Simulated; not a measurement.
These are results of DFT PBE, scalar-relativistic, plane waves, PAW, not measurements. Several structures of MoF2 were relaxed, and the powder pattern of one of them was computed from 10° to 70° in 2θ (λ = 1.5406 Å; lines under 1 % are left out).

Cu Kα1 powder pattern (kinematic, no thermal factors).
| 2θ (°) | relative intensity |
| --- | --- |
| 21.69 | 100 |
| 30.87 | 14 |
| 35.44 | 27 |
| 41.93 | 34 |
| 44.22 | 28 |
| 47.69 | 9 |
| 49.77 | 21 |
| 57.89 | 23 |
| 62.57 | 20 |
| 64.31 | 8 |
| 68.74 | 4 |

Task: Which structure gives it?
1.

```cif
data_structure
_symmetry_space_group_name_H-M 'P4/mmm'
_symmetry_Int_Tables_number 123
_cell_length_a 4.0936
_cell_length_b 4.0936
_cell_length_c 2.5312
_cell_angle_alpha 90.000
_cell_angle_beta 90.000
_cell_angle_gamma 90.000
_cell_volume 42.42
loop_
_atom_site_label
_atom_site_type_symbol
_atom_site_symmetry_multiplicity
_atom_site_Wyckoff_symbol
_atom_site_fract_x
_atom_site_fract_y
_atom_site_fract_z
_atom_site_occupancy
Mo1 Mo 1 a 0.00000 0.00000 0.00000 1
F1 F 2 f 0.50000 0.00000 0.00000 1
```

2.

```cif
data_structure
_symmetry_space_group_name_H-M 'P4/nmm:1'
_symmetry_Int_Tables_number 129
_cell_length_a 3.7166
_cell_length_b 3.7166
_cell_length_c 6.1081
_cell_angle_alpha 90.000
_cell_angle_beta 90.000
_cell_angle_gamma 90.000
_cell_volume 84.37
loop_
_atom_site_label
_atom_site_type_symbol
_atom_site_symmetry_multiplicity
_atom_site_Wyckoff_symbol
_atom_site_fract_x
_atom_site_fract_y
_atom_site_fract_z
_atom_site_occupancy
Mo1 Mo 2 c 0.00000 0.50000 0.75058 1
F1 F 2 a 0.00000 0.00000 0.00000 1
F2 F 2 c 0.00000 0.50000 0.41478 1
```

3.

```cif
data_structure
_symmetry_space_group_name_H-M 'R3m:H'
_symmetry_Int_Tables_number 160
_cell_length_a 2.7512
_cell_length_b 2.7512
_cell_length_c 19.1455
_cell_angle_alpha 90.000
_cell_angle_beta 90.000
_cell_angle_gamma 120.000
_cell_volume 125.50
loop_
_atom_site_label
_atom_site_type_symbol
_atom_site_symmetry_multiplicity
_atom_site_Wyckoff_symbol
_atom_site_fract_x
_atom_site_fract_y
_atom_site_fract_z
_atom_site_occupancy
Mo1 Mo 3 a 0.00000 0.00000 0.00001 1
F1 F 3 a 0.00000 0.00000 0.25063 1
F2 F 3 a 0.33333 0.66667 0.08273 1
```

Result: 1. Its strongest line, at 2θ = 21.69°, has d = λ/(2 sin θ) = 4.094 Å and is the (1 0 0) reflection of the conventional P4/mmm cell with a = 4.094 Å, c = 2.531 Å. The others have their strongest lines at 28.1° (2); 13.9° (3).

The cells needn't be stable.
